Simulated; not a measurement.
# Squeezing AgI

```yaml
crystal:
  lattice:
    - [0.00000, 3.23650, 3.23650]
    - [3.23650, 0.00000, 3.23650]
    - [3.23650, 3.23650, 0.00000]
  atoms:
    - { symbol: Ag, position: [0.00000, 0.00000, 0.00000] }
    - { symbol: I, position: [0.25000, 0.25000, 0.25000] }
```

The base volume is that of a database entry, with shape and atoms relaxed on PAW files at held volume, so it needn't be at zero pressure; the structure needn't be the stable phase, at rest or compressed.

Its volume is scaled, and at each volume shape and atoms are relaxed on PAW files; all methods then take that cell.

Computed with an electronic-structure code; functional r²SCAN, scalar-relativistic. Settings: a Γ-centred 8×8×8 k mesh, Fermi–Dirac smearing of 0.03 eV, no spin polarisation. Methods: LAPW: all electrons, basis error target 1 meV/atom; PAW: frozen-core files, cutoff 500 eV; crystal datasets: all electrons, by PAW datasets that the program makes for each cell.

Energies are extrapolated to zero smearing and count from the unscaled cell; pressure is positive in compression; gaps take the mesh and a band path. No temperature or zero-point motion is included.

Spin–orbit coupling is left out, which matters for the heavy atoms. The PAW files were made under PBE.

| V/V0 | V (Å³/atom) | P LAPW (GPa) | ΔE LAPW (eV/atom) | P PAW − LAPW (GPa) | ΔE PAW − LAPW (meV/atom) | gap (eV) | space group | shortest distance (Å) |
| --- | --- | --- | --- | --- | --- | --- | --- | --- |
| 1.00 | 33.90 | 1.56 | 0.000 | 0.01 | 0.0 | 1.83 | F-43m | 2.803 |
| 0.70 | 23.73 | 34.3 | 0.824 | 0.05 | 2.3 | 1.90 | F-43m | ? |
| 0.60 | 20.34 | 71.1 | 1.892 | 0.02 | 3.2 | 1.91 | F-43m | 2.364 |
| 0.45 | 15.26 | 225.5 | 6.093 | -0.22 | 1.7 | 1.03 | F-43m | 2.148 |

(1) What belongs in the row "0.70", column "shortest distance (Å)"?

(2) From the table, what is the rise of the enthalpy H = E + pV up to the last row, and how stiff is the crystal between the last two rows?

(3) At the smallest volume, how far do crystal datasets lie from LAPW in pressure?

## Answers

(1) 2.489.

(2) ΔH = 6.093 eV + (225.5 GPa × 15.26 Å³ − 1.56 GPa × 33.90 Å³) × 0.006242 eV/(GPa·Å³) = 27.23 eV/atom, of which pV makes 78 %. The mean bulk modulus there is −ΔP/Δln V = 537 GPa.

(3) crystal datasets: +0.01 GPa, on a LAPW pressure of 225.5 GPa.

Timing: 9 timed runs behind this (inputs of 2 atoms) took 14 to 66 s of wall time each (median 38 s), on one thread of Arm Neoverse V1. Launch command: `dft run input.yaml --threads 1 --pin off --max-ram 2048MiB --backend cpu --events-out ev --progress --plain --runs-dir out`. The hosts were shared, so the times are rough. The program was a development build.
